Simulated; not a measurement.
Below is a relaxed structure of Al3Ga2Sb5. The cell was found from a structure generator's guess, not taken from experiment.

Level of theory: DFT PBE, scalar-relativistic, plane waves, PAW. Cutoff 420 eV, Γ-centred mesh, Gaussian smearing, no spin polarisation.

```yaml
crystal:
  lattice:
    - [-2.19956, 2.19956, 15.54836]
    - [2.19956, -2.19956, 15.54836]
    - [2.19956, 2.19956, -15.54836]
  atoms:
    - { symbol: Al, position: [0.89979, 0.89979, 0.00000] }
    - { symbol: Al, position: [0.50000, 0.50000, 0.00000] }
    - { symbol: Al, position: [0.10021, 0.10021, 0.00000] }
    - { symbol: Ga, position: [0.70020, 0.70020, 0.00000] }
    - { symbol: Ga, position: [0.29980, 0.29980, 0.00000] }
    - { symbol: Sb, position: [0.34982, 0.84982, 0.50000] }
    - { symbol: Sb, position: [0.94990, 0.44990, 0.50000] }
    - { symbol: Sb, position: [0.55010, 0.05010, 0.50000] }
    - { symbol: Sb, position: [0.15018, 0.65018, 0.50000] }
    - { symbol: Sb, position: [0.75000, 0.25000, 0.50000] }
```

Energies over the elements count from the elements' standard structures at the same level, with no fitted energy shifts.

Question: What space group does it have?

Answer: I-4m2 (No. 119), with Al and Ga ordered on zinc blende sites. Conventional cell: a = 4.399 Å, c = 31.097 Å. Around Al on a site of symmetry 2mm lie 4 Sb at 2.69–2.70 Å; around Al on a site of symmetry -4m2 lie 4 Sb at 2.70 Å; Ga has 4 Sb at 2.69 Å; Sb on a site of symmetry 2mm has 2 Al at 2.69 Å and 2 Ga at 2.69 Å; 2 more sites not described.

Question: What is its formation energy per atom?

Answer: −0.169 eV/atom. It lies below the elements, which doesn't yet make it stable against other compounds or structures.

Question: Is it a metal?

Answer: No, the gap on the 12×12×12 mesh is 0.56 eV.

The last run used a 12×12×12 mesh for its 10-atom cell and Gaussian smearing of 0.02 eV. Spin–orbit coupling, which can matter for Sb, is left out. Kohn–Sham gaps at this level usually fall short of measured ones. The missing spin–orbit coupling can work the other way here. A later test with randomly moved atoms came back to the same energy, though modes that don't fit the test's cell weren't probed.

Wall time of the runs with 10 atoms in the input, where recorded: PBE single point, 15 s; PBE cell relaxation, 3.8 min. They ran on 4 threads of Arm Neoverse V1. Launch command: `dft run input.yaml --threads 4 --pin off --max-ram 8192MiB --backend cpu --events-out ev --progress --plain --runs-dir out`. This isn't a like-for-like benchmark. The hosts were shared, and the program was a development build.
